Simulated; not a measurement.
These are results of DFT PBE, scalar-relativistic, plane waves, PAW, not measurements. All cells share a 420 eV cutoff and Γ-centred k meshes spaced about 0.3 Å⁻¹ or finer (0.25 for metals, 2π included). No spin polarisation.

All energies are static (0 K, no zero-point motion).

Compare these two cells of Nb2Te5, each relaxed at this level.

A.

```xyz
7
Lattice="-1.8412 4.4538 5.6112 1.8412 -4.4538 5.6112 1.8412 4.4538 -5.6112" Properties=species:S:1:pos:R:3 pbc="T T T"
Nb    1.8412    0.0000    2.3893
Nb    0.0000    4.4538    3.2219
Te    0.0000    0.0000    0.0000
Te    0.0000    1.5655    7.2730
Te    0.0000    1.5655    3.9495
Te    1.8412    2.8883   -1.6618
Te    1.8412    2.8883    1.6618
```

B.

```xyz
7
Lattice="7.5406 -1.7127 0.0000 7.5406 1.7127 0.0000 -0.3923 0.0000 8.4881" Properties=species:S:1:pos:R:3 pbc="T T T"
Nb    6.5547    0.0000    5.5262
Nb    8.1342    0.0000    2.9619
Te    1.3145    0.0000    5.1505
Te    2.4738    0.0000    1.6696
Te   12.2151    0.0000    6.8185
Te   13.3743    0.0000    3.3376
Te    0.0000    0.0000    0.0000
```

Question: Which form is favoured at zero pressure, and by what margin per atom?

Answer: A is lower, by 57 meV/atom. A has space group Immm (No. 71), 26.3 Å³/atom and no gap on its mesh; B has space group C2/m (No. 12), 31.3 Å³/atom and no gap. Counting Te atoms around Nb (those within 1.25 times the shortest such distance or 1.15 times the sum of covalent radii, 1.27 where that leaves under three; a plus sign parts nearer from farther groups), A has Nb 8 and B has Nb 6+2. B holds Te–Te units of three or more atoms (shortest 2.98 Å); in A the shortest Te–Te distance is 3.13 Å, near bonding range too. In A, around Nb lie 8 Te at 2.88–3.02 Å and 2 Nb at 3.68 Å; around Te on a site of symmetry mmm lie 4 Nb at 3.02 Å; Te on a site of symmetry m is surrounded by 3 Nb at 2.88–2.98 Å and 4 Te at 3.13–3.32 Å. In B, Nb has 6 Te at 2.85–2.89 Å, 1 Nb at 3.01 Å, 2 Nb at 3.43 Å and 2 Te at 3.47 Å; Te on a site of symmetry m has 4 Nb at 2.87–2.89 Å and 5 Te at 3.43–3.75 Å; Te on a second site of symmetry m has 2 Nb at 2.85 Å and 1 Te at 2.98 Å; 1 more site not described. Both come from trial cells of a structure search, whose lowest cell (P2_1/m, 30.8 Å³/atom) lies 76 meV/atom below the lower of the two.

No dispersion correction is applied, so the spacing and binding between layers, chains or molecules are poorly described (C2/m), and this can change margins and order among such cells. Spin–orbit coupling, which can matter for Te, is left out. Trial moments fell under 0.15 μB along the way in Immm and C2/m; another start might hold them. With atoms moved at random, A came back. B had no clear such test and can be a saddle point. Some candidate types were left out of the draw beforehand, so a known form may be missing.

Wall times, where recorded: PBE single point (2 runs, 7 atoms), 38 to 43 s each on one thread; PBE cell relaxation (3 runs, 7 to 14 atoms), 1.9 to 5.3 min each on 1 to 4 threads. They ran on Intel Xeon 6975P-C (Granite Rapids). Launch command of the longest: `dft run input.yaml --threads 1 --pin off --max-ram 2560MiB --backend cpu --events-out ev --progress --plain --runs-dir out`. Each time covers all that its run computed. The hosts were shared with other jobs. The program was a development build.
